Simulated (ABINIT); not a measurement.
# NbSi (P1) in ABINIT: convergence with tolvrs

Aim: find how far tolvrs must go before the results for NbSi settle, at PBE. This setting moves, with any that are tied to it; all else stays.

Program: ABINIT 10.8.3 (patched build). These are calculated values, not measurements. Logs are shortened: lines on timing, memory, paths and dates and some standing lists are left out, and cuts for length are marked. The log counts tension as positive stress, the text compression.

### 1 The cell of the first run

The typed cell holds 2 atoms: a = 3.156 Å, b = 3.156 Å, c = 3.156 Å, α = 90.00°, β = 90.00°, γ = 90.00°.

The cell was built by a generator and needn't be a form met in nature.

The cell isn't the ideal one: atoms moved at random, drawn with an rms of 0.05 Å.

### 2 With tolvrs 0.01

The input, run.abi:

```
pp_dirpath "./"
pseudos "Nb.GGA_PBE-JTH.xml, Si.GGA_PBE-JTH.xml"

acell 3*1.0 Angstrom
rprim
     3.1564400000     0.0000000000     0.0000000000
     0.0000000000     3.1564400000     0.0000000000
     0.0000000000     0.0000000000     3.1564400000
ntypat 2
znucl 41 14
natom 2
typat 1 2
xcart
    -0.0256366057    -0.0129698120    -0.0499916967
     1.5557177392     1.6199986398     1.5375618964 Angstrom
chkprim 0
chksymtnons 0
tolsym 1.0e-6

ecut 435.382180 eV
pawecutdg 32.0
pawxcdev 0

kptopt 1
ngkpt 8 8 8
nshiftk 1
shiftk 0.0 0.0 0.0

ixc 11

nband 13
occopt 4
tsmear 0.00183747

nstep 100
tolvrs 0.01

iomode 3
prtwf 0
prtden 0
prteig 0
prtebands 0
enunit 2
```

Potentials or basis: JTH PAW PBE v2.0.

On the command line:

```bash
abinit run.abi > log 2>&1
```

run.abo:

```text
.Version 10.8.3 of ABINIT
 Symmetries : space group P1 (#  1); Bravais aP (primitive triclinic)
================================================================================
 Values of the parameters that define the memory need of the present run
     intxc =       0    ionmov =       0      iscf =      17    lmnmax =      18
     lnmax =       6     mgfft =      24  mpssoang =       3    mqgrid =    3001
     natom =       2  nloc_mem =       2    nspden =       1   nspinor =       1
    nsppol =       1      nsym =       1    n1xccc =       1    ntypat =       2
    occopt =       4   xclevel =       2
       mpw =         666          nfft =       13824          nkpt =         260
 PAW method is used; the additional fine FFT grid is defined by:
   mgfftf=        32    nfftf =     32768
================================================================================
================================================================================

--------------------------------------------------------------------------------
------------- Echo of variables that govern the present computation ------------
--------------------------------------------------------------------------------
 -outvars: echo values of preprocessed input variables --------
            acell      1.8897261259E+00  1.8897261259E+00  1.8897261259E+00 Bohr
              amu      9.29063800E+01  2.80855000E+01
          chkprim           0
      chksymtnons           0
             ecut      1.60000000E+01 Hartree
           enunit           2
                       outvar_i_n : Printing only first  50 k-points.
              ixc          11
                       outvar_i_n : Printing only first  50 k-points.
         kptrlatt        8    0    0      0    8    0      0    0    8
          kptrlen      4.77184571E+01
            natom           2
            nband          13
            ngfft          24      24      24
          ngfftdg          32      32      32
             nkpt         260
            nstep         100
             nsym           1
           ntypat           2
                       prtocc : prtvol=0, do not print more k-points.
           occopt           4
        pawecutdg      3.20000000E+01 Hartree
         pawxcdev           0
           prtden           0
        prtebands           0
           prteig           0
            prtwf           0
            rprim      3.1564400000E+00  0.0000000000E+00  0.0000000000E+00
                       0.0000000000E+00  3.1564400000E+00  0.0000000000E+00
                       0.0000000000E+00  0.0000000000E+00  3.1564400000E+00
          spgroup           1
           tolsym      1.00000000E-06
           tolvrs      1.00000000E-02
           tsmear      1.83747000E-03 Hartree
            typat      1  2
           useylm           1
                       outvars : Printing only first  50 k-points.
           xangst     -2.5636605700E-02 -1.2969812000E-02 -4.9991696700E-02
                       1.5557177392E+00  1.6199986398E+00  1.5375618964E+00
            xcart     -4.8446163571E-02 -2.4509392585E-02 -9.4470615332E-02
                       2.9398804563E+00  3.0613537536E+00  2.9055708858E+00
             xred     -8.1220000063E-03 -4.1090000127E-03 -1.5837999994E-02
                       4.9287099999E-01  5.1323599999E-01  4.8711900001E-01
            znucl       41.00000   14.00000

================================================================================

 chkinp: Checking input parameters for consistency.

================================================================================
== DATASET  1 ==================================================================

--- !DatasetInfo
iteration_state: {dtset: 1, }
dimensions: {natom: 2, nkpt: 260, mband: 13, nsppol: 1, nspinor: 1, nspden: 1, mpw: 666, }
cutoff_energies: {ecut:  16.0, pawecutdg:  32.0, }
electrons: {nelect:   1.70000000E+01, charge:   0.00000000E+00, occopt:   4.00000000E+00, tsmear:   1.83747000E-03, }
meta: {optdriver: 0, ionmov: 0, optcell: 0, iscf: 17, paral_kgb: 0, }
...

 Exchange-correlation functional for the present dataset will be:
  GGA: Perdew-Burke-Ernzerhof functional - ixc=11
  J.P.Perdew, K.Burke, M.Ernzerhof, PRL 77, 3865 (1996)
[... 94 lines left out ...]
 ------------------------------------------------
 Atom  Sphere_radius  Integrated_density
    1        2.22094         10.17871437
    2        1.90945          1.53740127

================================================================================

 ----iterations are completed or convergence reached----

 Mean square residual over all n,k,spin=   44.702E-06; max=  65.958E-04
 reduced coordinates (array xred) for    2 atoms
      -0.008122000006     -0.004109000013     -0.015837999994
       0.492870999987      0.513235999987      0.487119000013
 rms dE/dt=  1.9796E-02; max dE/dt=  3.3386E-02; dE/dt below (all hartree)
    1      -0.003030789727     -0.033908911021     -0.006199580441
    2       0.001745734138      0.033386053262      0.006006526926

 cartesian coordinates (angstrom) at end:
    1     -0.02563660570000    -0.01296981200000    -0.04999169670000
    2      1.55571773920000     1.61999863980000     1.53756189640000

 cartesian forces (hartree/bohr) at end:
    1      0.00040039214662     0.00564100085588     0.00102317703621
    2     -0.00040039214662    -0.00564100085588    -0.00102317703621
 frms,max,avg= 3.3180364E-03 5.6410009E-03   1.077E-04  4.383E-05  1.618E-05 h/b

 cartesian forces (eV/Angstrom) at end:
    1      0.02058899199455     0.29007192684177     0.05261387863169
    2     -0.02058899199455    -0.29007192684177    -0.05261387863169
 frms,max,avg= 1.7062029E-01 2.9007193E-01   5.539E-03  2.254E-03  8.321E-04 e/A
 length scales=  1.889726125908  1.889726125908  1.889726125908 bohr
              =  1.000000000000  1.000000000000  1.000000000000 angstroms
 Fermi (or HOMO) energy (hartree) =   0.45547   Average Vxc (hartree)=  -0.44365
 Eigenvalues (hartree) for nkpt= 260  k points:
 kpt#   1, nband= 13, wtk=  0.00195, kpt=  0.0000  0.0000  0.0000 (reduced coord)
  -1.55064   -0.66574   -0.66572   -0.66569    0.04823    0.35845    0.35862    0.53630
   0.53642    0.53919    0.54616    0.54852    0.54865
      occupation numbers for kpt#   1
   2.00000    2.00000    2.00000    2.00000    2.00000    2.00000    2.00000    0.00000
   0.00000    0.00000    0.00000    0.00000    0.00000
 prteigrs : prtvol=0 or 1, do not print more k-points.

 Fermi (or HOMO) energy (eV) =  12.39395   Average Vxc (eV)= -12.07234
 Eigenvalues (   eV  ) for nkpt= 260  k points:
 kpt#   1, nband= 13, wtk=  0.00195, kpt=  0.0000  0.0000  0.0000 (reduced coord)
 -42.19506  -18.11579  -18.11524  -18.11445    1.31243    9.75380    9.75850   14.59341
  14.59675   14.67198   14.86178   14.92610   14.92954
 prteigrs : prtvol=0 or 1, do not print more k-points.

--- !EnergyTerms
iteration_state     : {dtset: 1, }
comment             : Components of total free energy in Hartree
kinetic             :  1.47170696681769E+01
hartree             :  1.13739680829283E+01
xc                  : -9.03952807454588E+00
Ewald energy        : -5.09852007355606E+01
psp_core            :  1.63349212753656E+00
local_psp           : -4.56354012472456E+01
PAW spherical_terms :  1.63991906855314E+01
internal            : -6.15364094931788E+01
'-kT*entropy'       : -4.26065299846459E-05
total_energy        : -6.15364520997088E+01
total_energy_eV     : -1.67449216629248E+03
...

--- !EnergyTermsDC
iteration_state     : {dtset: 1, }
comment             : '"Double-counting" decomposition of free energy'
band_energy         : -4.24251515419048E+00
Ewald energy        : -5.09852007355606E+01
psp_core            :  1.63349212753656E+00
xc_dc               : -1.08696026014986E+01
PAW spherical_terms :  2.93371773885665E+00
internal            : -6.15301086248564E+01
'-kT*entropy'       : -4.26065299846459E-05
total_energy_dc     : -6.15301512313864E+01
total_energy_dc_eV  : -1.67432071093088E+03
...

--- !EnergyTermsWithPAWCore
iteration_state     : {dtset: 1, }
comment             : 'Components of total free energy, including PAW core contributions'
Total energy        : -4.11004021368290E+03
Total energy DC     : -4.11003391281458E+03
Total energy (eV)   : -1.11839891741040E+05
Total energy DC (eV): -1.11839720285678E+05
...

 Cartesian components of stress tensor (hartree/bohr^3)
  sigma(1 1)= -1.36336458E-04  sigma(3 2)= -1.11602729E-06
  sigma(2 2)= -1.08809380E-04  sigma(3 1)=  1.36538921E-06
  sigma(3 3)= -1.32012791E-04  sigma(2 1)=  3.78713412E-07

-Cartesian components of stress tensor (GPa)         [Pressure=  3.6988E+00 GPa]
- sigma(1 1)= -4.01115707E+00  sigma(3 2)= -3.28346566E-02
- sigma(2 2)= -3.20128248E+00  sigma(3 1)=  4.01711374E-02
- sigma(3 3)= -3.88395042E+00  sigma(2 1)=  1.11421333E-02

== END DATASET(S) ==============================================================
================================================================================

 -outvars: echo values of variables after computation  --------
            acell      1.8897261259E+00  1.8897261259E+00  1.8897261259E+00 Bohr
           etotal     -6.1530151231E+01
            fcart      4.0039214662E-04  5.6410008559E-03  1.0231770362E-03
                      -4.0039214662E-04 -5.6410008559E-03 -1.0231770362E-03
            rprim      3.1564400000E+00  0.0000000000E+00  0.0000000000E+00
                       0.0000000000E+00  3.1564400000E+00  0.0000000000E+00
                       0.0000000000E+00  0.0000000000E+00  3.1564400000E+00
           strten     -1.3633645768E-04 -1.0880937979E-04 -1.3201279145E-04
                      -1.1160272929E-06  1.3653892077E-06  3.7871341226E-07
           xangst     -2.5636605700E-02 -1.2969812000E-02 -4.9991696700E-02
                       1.5557177392E+00  1.6199986398E+00  1.5375618964E+00
             xred     -8.1220000063E-03 -4.1090000127E-03 -1.5837999994E-02
                       4.9287099999E-01  5.1323599999E-01  4.8711900001E-01
 Calculation completed.
```

Run time: 27 s. Hardware: 1 thread of Arm Neoverse V2, shared host; peak memory 0.16 GiB.

What came out:

```
Free energy                                           : -1674.3207 eV
Pressure                                              : 3.7 GPa
Largest force                                         : 0.296 eV/Å
Band gap on the k mesh                                : none (metal or under the smearing width)
Valence electrons inside the program's atomic spheres : Nb 10.18; Si 1.54
```

### 3 With tolvrs 0.001

Edit run.abi of step 2 so:

```diff
@@ -35,3 +35,3 @@
 nstep 100
-tolvrs 0.01
+tolvrs 0.001
```

Potentials or basis: JTH PAW PBE v2.0.

On the command line:

```bash
abinit run.abi > log 2>&1
```

It took 31 s on 1 thread of Arm Neoverse V2, shared host; peak memory 0.16 GiB.

Results (log left out):

```
Free energy                                           : -1674.3225 eV
Pressure                                              : -1.2 GPa
Largest force                                         : 0.297 eV/Å
Band gap on the k mesh                                : none (metal or under the smearing width)
Valence electrons inside the program's atomic spheres : Nb 10.19; Si 1.53
```

### 4 With tolvrs 0.0001

Edit run.abi of step 3 so:

```diff
@@ -35,3 +35,3 @@
 nstep 100
-tolvrs 0.001
+tolvrs 0.0001
```

On the command line:

```bash
abinit run.abi > log 2>&1
```

Wall time 36 s (1 thread of Arm Neoverse V2, shared host); peak memory 0.16 GiB.

It converged, with:

| Quantity | Value |
| --- | --- |
| Free energy | -1674.3232 eV |
| Pressure | 0.4 GPa |
| Largest force | 0.297 eV/Å |
| Band gap on the k mesh | none (metal or under the smearing width) |
| Valence electrons inside the program's atomic spheres | Nb 10.19; Si 1.53 |

### 5 With tolvrs 1e-05

Edit run.abi of step 4 so:

```diff
@@ -35,3 +35,3 @@
 nstep 100
-tolvrs 0.0001
+tolvrs 1.0e-5
```

On the command line:

```bash
abinit run.abi > log 2>&1
```

Run time: 44 s. Hardware: 1 thread of Arm Neoverse V2, shared host; peak memory 0.16 GiB.

It converged, with:

| Item | Value |
| --- | --- |
| Free energy | -1674.3236 eV |
| Pressure | -0.4 GPa |
| Largest force | 0.298 eV/Å |
| Band gap on the k mesh | none (metal or under the smearing width) |
| Valence electrons inside the program's atomic spheres | Nb 10.19; Si 1.53 |

### 6 With tolvrs 1e-06

Edit run.abi of step 5 so:

```diff
@@ -35,3 +35,3 @@
 nstep 100
-tolvrs 1.0e-5
+tolvrs 1.0e-6
```

Potentials or basis: JTH PAW PBE v2.0.

On the command line:

```bash
abinit run.abi > log 2>&1
```

Wall time 49 s (1 thread of Arm Neoverse V2, shared host); peak memory 0.16 GiB.

The run converged. Its results:

| Property | Result |
| --- | --- |
| Free energy | -1674.3236 eV |
| Pressure | -0.4 GPa |
| Largest force | 0.298 eV/Å |
| Band gap on the k mesh | none (metal or under the smearing width) |
| Valence electrons inside the program's atomic spheres | Nb 10.19; Si 1.53 |

### 7 With tolvrs 1e-08

Edit run.abi of step 6 so:

```diff
@@ -35,3 +35,3 @@
 nstep 100
-tolvrs 1.0e-6
+tolvrs 1.0e-8
```

On the command line:

```bash
abinit run.abi > log 2>&1
```

Wall time 62 s (1 thread of Arm Neoverse V2, shared host); peak memory 0.16 GiB.

The run converged. Its results:

```yaml
Free_energy: -1674.3236 eV
Pressure: -0.3 GPa
Largest_force: 0.298 eV/Å
Band_gap_on_the_k_mesh: none (metal or under the smearing width)
Valence_electrons_inside_the_program's_atomic_spheres: Nb 10.19; Si 1.53
```

### 8 With tolvrs 1e-10

Edit run.abi of step 7 so:

```diff
@@ -35,3 +35,3 @@
 nstep 100
-tolvrs 1.0e-8
+tolvrs 1.0e-10
```

On the command line:

```bash
abinit run.abi > log 2>&1
```

Run time: 2.1 min. Hardware: 1 thread of Arm Neoverse V2, shared host; peak memory 0.16 GiB.

It converged, with:

- Free energy: -1674.3236 eV
- Pressure: -0.4 GPa
- Largest force: 0.298 eV/Å
- Band gap on the k mesh: none (metal or under the smearing width)
- Valence electrons inside the program's atomic spheres: Nb 10.19; Si 1.53

### 9 With tolvrs 1e-13

Edit run.abi of step 8 so:

```diff
@@ -35,3 +35,3 @@
 nstep 100
-tolvrs 1.0e-10
+tolvrs 1.0e-13
```

Potentials or basis: JTH PAW PBE v2.0.

On the command line:

```bash
abinit run.abi > log 2>&1
```

Run time: 2.6 min. Hardware: 1 thread of Arm Neoverse V2, shared host; peak memory 0.16 GiB.

The run converged. Its results:

```yaml
Free_energy: -1674.3236 eV
Pressure: -0.4 GPa
Largest_force: 0.298 eV/Å
Band_gap_on_the_k_mesh: none (metal or under the smearing width)
Valence_electrons_inside_the_program's_atomic_spheres: Nb 10.19; Si 1.53
```

### 10 Summary

| tolvrs | energy less the tightest run (meV/atom) | pressure (GPa) | largest force (eV/Å) | SCF cycles | CPU time (s) | peak memory (GiB) |
| --- | --- | --- | --- | --- | --- | --- |
| 0.01 | 1.46 | 3.70 | 0.296 | 4 | 27 | 0.16 |
| 0.001 | 0.55 | -1.24 | 0.297 | 5 | 31 | 0.16 |
| 0.0001 | 0.20 | 0.39 | 0.297 | 6 | 36 | 0.16 |
| 1e-05 | 0.04 | -0.41 | 0.298 | 8 | 44 | 0.16 |
| 1e-06 | 0.02 | -0.39 | 0.298 | 9 | 49 | 0.16 |
| 1e-08 | 0.00 | -0.35 | 0.298 | 12 | 62 | 0.16 |
| 1e-10 | 0.00 | -0.36 | 0.298 | 26 | 120 | 0.16 |
| 1e-13 | 0.00 | -0.36 | 0.298 | 33 | 160 | 0.16 |

Against the tightest run, the energy stays within 1 meV/atom from 0.001 on; the pressure stays within 0.1 GPa from 1e-05 on; the largest force stays within 0.005 eV/Å from 0.01 on. The tightest run that finished is the yardstick and may itself not be fully converged.
